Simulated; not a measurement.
**Cost of a DFT run on Be2Ag**

```yaml
crystal:
  lattice:
    - [6.287, 0.0, 0.0]
    - [0.0, 6.287, 0.0]
    - [0.0, 0.0, 6.287]
  atoms:
    - { symbol: Be, position: [0.125, 0.125, 0.125] }
    - { symbol: Be, position: [0.625, 0.625, 0.125] }
    - { symbol: Be, position: [0.625, 0.125, 0.625] }
    - { symbol: Be, position: [0.125, 0.625, 0.625] }
    - { symbol: Be, position: [0.125, 0.375, 0.375] }
    - { symbol: Be, position: [0.625, 0.875, 0.375] }
    - { symbol: Be, position: [0.625, 0.375, 0.875] }
    - { symbol: Be, position: [0.125, 0.875, 0.875] }
    - { symbol: Be, position: [0.375, 0.375, 0.125] }
    - { symbol: Be, position: [0.875, 0.875, 0.125] }
    - { symbol: Be, position: [0.875, 0.375, 0.625] }
    - { symbol: Be, position: [0.375, 0.875, 0.625] }
    - { symbol: Be, position: [0.375, 0.125, 0.375] }
    - { symbol: Be, position: [0.875, 0.625, 0.375] }
    - { symbol: Be, position: [0.875, 0.125, 0.875] }
    - { symbol: Be, position: [0.375, 0.625, 0.875] }
    - { symbol: Ag, position: [0.5, 0.5, 0.5] }
    - { symbol: Ag, position: [0.0, 0.0, 0.5] }
    - { symbol: Ag, position: [0.0, 0.5, 0.0] }
    - { symbol: Ag, position: [0.5, 0.0, 0.0] }
    - { symbol: Ag, position: [0.75, 0.75, 0.75] }
    - { symbol: Ag, position: [0.25, 0.25, 0.75] }
    - { symbol: Ag, position: [0.25, 0.75, 0.25] }
    - { symbol: Ag, position: [0.75, 0.25, 0.25] }
kpoints:
  mp_grid: { grid: [4, 4, 4] }
scf:
  occupations: { method: fermi_dirac, width: 0.05 }
hamiltonian:
  xc: pbe
  pseudopotentials: { kind: paw }
output:
  forces: true
  efg: { quadrupole_moments_barn: { Be: 0.05288 }, contact_densities: true }
  core_levels: { shells: { Ag: "3d" }, counted_from: fermi_level, add_spin: always }
```

```sh
dft run input.yaml --threads 1 --pin off --max-ram 2560MiB --backend cpu --events-out ev --progress --plain --runs-dir out
```

It runs on 1 thread of Intel Xeon 6975P-C (Granite Rapids) (x86_64; 16 cores open to the job, memory cap 2.5 GiB, no GPU), a shared host with a load of 0.5 a core.

Question: How much time and memory should be set aside?

Answer: About 47 s of wall time (47 s of CPU time) and 0.91 GiB. The run holds 184 valence electrons in 116 bands, about 4945 plane waves a k-point and 10 irreducible k-points, and took 8 SCF iterations for the ground state, and 1 further spin-resolved or lower-symmetry cells with a core hole. Times on a shared host vary by tens of per cent.
